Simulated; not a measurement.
Level: r2SCAN, no spin polarisation; 500 eV; 5×5×3 (shifted by 0.5, 0.5, 0 steps) mesh; cold occupations (width 0.1548 eV); the program, fixed geometry.

Computed maps in the lattice plane spanned by a (left to right, 3.67 Å, 11 points from zero) and b (bottom to top, 3.60 Å, 11 points from zero), 90° apart, at height 0.993 along c. The fields are smooth PAW ones with compensation charges, not the true ones near nuclei.

Valence density. Digits on a logarithmic scale: 0 up to 0.03 e/Å³, each further digit a factor of 1.6, 9 from 1.3 e/Å³ up:
```
87543333357
65433333345
44334444333
33345665432
22346886432
22346886432
22345665422
33334444333
55433333335
77533333356
98643333357
```

ELF. Ten even steps from '0' (0.03) to '9' (1.00):
```
99810000189
99500000048
32002553002
00039999300
00069999600
00069999600
00039999300
21003663001
98400000038
99810000189
99910000199
```

Task: The cell is SrHC. Which atoms lie within 0.2 Å of this plane, and where (fractions of a and b)?

Result: H at (0.01, 0.99), H at (0.50, 0.50). The whole cell:
```
CELL_PARAMETERS angstrom
3.67457 0.00111 0.00140
0.00111 3.59942 0.02322
0.00270 0.04489 7.07327
ATOMIC_POSITIONS crystal
Sr 0.99575 0.50304 0.19864
Sr 0.49002 0.00073 0.80091
H 0.00924 0.99115 0.99311
H 0.49937 0.49688 0.00542
C 0.00163 0.50188 0.70039
C 0.50287 0.00950 0.29855
```

Origin: a known structure type with other elements, at an estimated volume, so it need not be a known compound. Caveats: many states at the Fermi level without spin polarisation, so a magnetic state may lie lower; the k mesh is coarse if the cell is a metal; wide smearing.

The run behind this (6 atoms in its input) took 28 s on one thread (processor not recorded). The program was a development build.
